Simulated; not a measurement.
Level of theory: DFT PBE, scalar-relativistic, plane waves, PAW. Cutoff 420 eV, Γ-centred meshes of about 0.25 Å⁻¹ or finer for metals and 0.3 Å⁻¹ for insulators (2π included), Gaussian smearing. No spin polarisation.

All energies are static (0 K, no zero-point motion).

Two forms of HfB3N were relaxed alike.

1.

```
CELL_PARAMETERS angstrom
3.42046 0.00000 0.00000
0.00000 5.34430 0.00000
0.00000 0.00000 5.38375
ATOMIC_POSITIONS crystal
Hf 0.00000 0.82887 0.04830
Hf 0.00000 0.17113 0.54830
B 0.50000 0.84150 0.65162
B 0.50000 0.07140 0.85440
B 0.50000 0.15850 0.15162
B 0.50000 0.92860 0.35440
B 0.50000 0.38660 0.83364
B 0.50000 0.61340 0.33364
N 0.50000 0.54886 0.61204
N 0.50000 0.45114 0.11204
```

2.

```
CELL_PARAMETERS angstrom
3.13184 0.00000 0.00000
0.00000 5.26357 0.00000
0.00000 0.00000 5.88051
ATOMIC_POSITIONS crystal
Hf 0.00000 0.81661 0.00149
Hf 0.50000 0.18339 0.50149
B 0.50000 0.44219 0.84793
B 0.50000 0.20597 0.08446
B 0.50000 0.49792 0.19828
B 0.00000 0.79403 0.58447
B 0.00000 0.50208 0.69828
B 0.00000 0.55781 0.34793
N 0.50000 0.11299 0.86784
N 0.00000 0.88701 0.36784
```

Task: Which is lower in energy, and by how much?

Result: Cell 1 is lower, by 72 meV/atom. Cell 1 has space group Pmc2_1 (No. 26), 9.8 Å³/atom and no gap on its mesh; cell 2 has space group Pmn2_1 (No. 31), 9.7 Å³/atom and no gap. Counting B or N atoms around Hf (for each partner element, those within 1.25 times its shortest distance or 1.15 times the sum of covalent radii, where it is the nearest in units of that sum or under 1.3; a plus sign parts groups by distance over the sum of covalent radii), cell 1 has Hf 12+2 and cell 2 has Hf 12. Cell 1 holds B–B chains (shortest 1.64 Å); cell 2 holds B–B nets (shortest 1.68 Å). Both come from trial cells of a structure search, whose lowest cell (C2/m, 9.8 Å³/atom) lies 37 meV/atom below the lower of the two.

These runs have no spin–orbit coupling, which can matter for Hf. The zero gap of Pmc2_1 may come from the functional, which often closes small gaps, or the cell may be a true semimetal. With atoms moved at random, cell 1 (by 21 meV/atom) fell into a lower structure. Cell 2 had no clear such test and can be a saddle point. Some types were kept out of the candidates beforehand, so the set may lack a known form.

Time and hardware: 3 of the runs behind this (PBE cell relaxation; inputs of 10 atoms) needed 6.4 to 11 min of wall time each, on one thread of Arm Neoverse V2. Launch command: `dft run input.yaml --threads 1 --pin off --max-ram 2560MiB --backend cpu --events-out ev --progress --plain --runs-dir out`. The hosts were shared with other jobs. The program was a development build.
